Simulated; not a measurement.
Input

```yaml
crystal:
  lattice:
    - [-1.3560204901, 1.3560204901, 1.3560204901]
    - [1.3560204901, -1.3560204901, 1.3560204901]
    - [1.3560204901, 1.3560204901, -1.3560204901]
  atoms:
    - { symbol: Fe, position: [0.0, 0.0, 0.0], spin: 1.988 }
hamiltonian:
  xc: lda
  pseudopotentials:
    kind: paw
    paw:
      Fe: "pseudopotentials/Fe.paw"
basis:
  ecutwfc: 420
  fft_grid_basis: typed
kpoints:
  mp_grid: { grid: [26, 26, 26], shift: [0, 0, 0] }
magnetization:
  spin_polarized: true
scf:
  occupations: { method: fermi_dirac, width: 0.05 }
output:
  stress: true
```

Output

```
Warning: the record states the generating functional pbe (its physics header spells it `PBE`), which answers neither for hamiltonian.xc's functional nor for the lda family's — results may be inconsistent (PPs are generated against a specific XC)
Engine: dft, x86_64-unknown-linux-gnu
Pseudopotentials: kind: paw
Pseudopotential: Fe, paw, valence charge 16, recommended cutoff 420 eV (normal) 
Functional definition: SPW92
  exchange = slater_x
  correlation = pw_c
Crystal: 1 atoms, lattice volume = 9.974 Å³
Basis set: ecut = 420 eV, 201 PW (Γ)
Bands: 13, of which v1, the nominal top of the filled ones, is band 8 counted from 1 (7 counted from 0)
Symmetry: 48 space group operations
Space group: Im-3m (ITA 229), of the structure as read, at distance tolerance 2.2e-5 Å
Magnetic group: BNS 229.140 (UNI 1642), of the structure as read, at distance tolerance 2.2e-5 Å
k-points: 511 of 17576
Non-local potential: Fe, projectors of the file, l = 0: 3, l = 1: 2, l = 2: 3, l = 3: 1
PAW form: soft (Blöchl's): semilocal exchange-correlation on the pseudo side does not see the compensation charge
PAW frozen core: Fe, regenerated for the run's functional, and the local potential with it (the file was generated under x = pbe(κ = 0.804, μ = 0.2195149727645171), c = pbe(β = 0.06672455060314922))
PAW one-centre angular grid: Fe, 590 points (default); XC on 64 Gauss nodes
Initial density: superposition of atomic densities (chi_scale 0.1, normalization cell)
Starting moments: Σ|m| = 1.988 μB on 1 of 1 site
Initial wavefunctions: pseudopotential atomic-orbital guess
Functional: x = slater, c = lda
SCF iter   1: F=—  HF=-4420.101598 eV  |F-HF|=—  |Δ(HF+E_count)|=         —  Δρ=1.08e-1 (↑1.01e-1 ↓1.08e-1)  dr2=2.53e0  dr2_m=7.32e-2  M=1.751 μB ∫|m|=1.758 μB  β_m=0.30  ethr=3.10e-3  ⟨swp⟩=5.2  Hψ=67168  notcnv=0
Mixer restart at iter 1: flushing history
SCF iter   2: F=—  HF=-4419.047247 eV  |F-HF|=—  |Δ(HF+E_count)|=    1.05e0  Δρ=5.33e-2 (↑5.33e-2 ↓3.52e-2)  dr2=2.87e-2  dr2_m=1.70e-1  M=1.968 μB ∫|m|=1.991 μB  β_m=0.29  ethr=3.10e-3  ⟨swp⟩=3.8  Hψ=36430  notcnv=0  defer=381
SCF iter   3: F=—  HF=-4419.356347 eV  |F-HF|=—  |Δ(HF+E_count)|=   3.09e-1  Δρ=3.19e-2 (↑3.19e-2 ↓2.79e-2)  dr2=4.11e-3  dr2_m=7.93e-2  M=1.944 μB ∫|m|=1.970 μB  β_m=0.64  ethr=1.79e-4  ⟨swp⟩=3.0  Hψ=28997  notcnv=0  defer=394
SCF iter   4: F=—  HF=-4419.900790 eV  |F-HF|=—  |Δ(HF+E_count)|=   5.44e-1  Δρ=1.57e-2 (↑1.57e-2 ↓4.16e-3)  dr2=2.73e-2  dr2_m=3.40e-3  M=1.941 μB ∫|m|=1.979 μB  β_m=0.82  ethr=2.57e-5  ⟨swp⟩=3.0  Hψ=31066  notcnv=0  defer=394
SCF iter   5: F=—  HF=-4419.929331 eV  |F-HF|=—  |Δ(HF+E_count)|=   2.85e-2  Δρ=2.20e-3 (↑2.20e-3 ↓6.31e-4)  dr2=5.16e-4  dr2_m=5.85e-5  M=1.926 μB ∫|m|=1.966 μB  β_m=0.85  ethr=2.57e-5  ⟨swp⟩=2.6  Hψ=28729  notcnv=0  defer=381
SCF iter   6: F=—  HF=-4419.929324 eV  |F-HF|=—  |Δ(HF+E_count)|=   7.15e-6  Δρ=1.45e-4 (↑1.45e-4 ↓1.36e-4)  dr2=4.23e-6  dr2_m=1.24e-7  M=1.923 μB ∫|m|=1.963 μB  β_m=0.92  ethr=3.22e-6  ⟨swp⟩=2.1  Hψ=22268  notcnv=0  defer=381
SCF iter   7: F=—  HF=-4419.929324 eV  |F-HF|=—  |Δ(HF+E_count)|=   3.94e-7  Δρ=5.27e-5 (↑5.27e-5 ↓1.91e-5)  dr2=3.45e-7  dr2_m=3.16e-8  M=1.923 μB ∫|m|=1.963 μB  β_m=0.90  ethr=2.64e-8  ⟨swp⟩=2.2  Hψ=18788  notcnv=0  defer=381
SCF iter   8: F=—  HF=-4419.929324 eV  |F-HF|=—  |Δ(HF+E_count)|=   2.96e-8  Δρ=2.57e-6 (↑2.57e-6 ↓1.24e-6)  dr2=8.16e-10  dr2_m=1.12e-10  M=1.923 μB ∫|m|=1.963 μB  β_m=0.95  ethr=2.15e-9  ⟨swp⟩=2.2  Hψ=17119  notcnv=0  defer=381
SCF iter   9: F=-4419.929324 eV  HF=-4419.929324 eV  |F-HF|=8.00e-11  |Δ(HF+E_count)|=  8.90e-10  Δρ=6.84e-7 (↑6.84e-7 ↓5.16e-7)  dr2=1.10e-10  dr2_m=1.36e-12  M=1.923 μB ∫|m|=1.963 μB  ethr=5.10e-12  ⟨swp⟩=1.7  Hψ=40443  notcnv=0
SCF 1 converged in 9 iterations: F = -4419.929324 eV  dr2 = 1.10e-10
SCF converged after 9 iterations
Magnetization: 1.9232 μB (8.9616 up, 7.0384 down)
Absolute magnetization: 1.9633 μB (∫|ρ↑−ρ↓|, with the PAW one-centre terms)
Spin contamination: 0.0158 ħ² per cell (⟨S²⟩ above its minimum at these occupations)
Per-site moments (μB) at R_I (Å): [(1.9177118387607701, 0.9688372587950305)]
Free energy (F): -4419.929324 eV
Harris-Foulkes:  -4419.929324 eV  (|F-HF|=8.00e-11)
Internal energy: -4419.921959 eV  (E = F + TS)
E sigma→0 (E₀):  -4419.925642 eV
Entropy (-TS):   -0.007365 eV (-7.365 meV/atom)
Fermi energy:    21.401332 eV
--- Per-component energies (eV) ---
  E_band       = -168.126968
  E_kinetic    = 355.617926
  E_local      = -1906.273930  (includes V_loc(G=0)·N_el)
  E_nonlocal   = 220.991110
  E_hartree    = 806.527306
  E_xc         = -118.833310
  E_vxc        = -153.826913  (∫ρ·V_xc dr)
  E_paw        = -1305.061189  (= ΣΔE_a)
  E_vpaw       = -297.691208  (= ΣTr[D̂ρ^β])
  E_aug_tail   = 0.000847  (compensation charges beyond the density's cutoff)
  E_ewald      = -2473.292255
  E_core_change = 0.401536  (= ΣΔE_core)
  E_smearing   = -0.007365  (= −TS)
  E_closure    = 0.000000  (closes the sum)
  Σ components = -4419.929324   (vs F -4419.929324, Δ=0.00e0)
--- Stress (GPa, compression-positive) ---
       11.838912      -0.000000       0.000000
       -0.000000      11.838912       0.000000
       -0.000000      -0.000000      11.838912
  P = ⅓ Tr σ = 11.8389 GPa (118.389 kbar)
```

Timing: the run behind this needed 13 s of wall time on 2 threads (processor not recorded). The program was a development build.
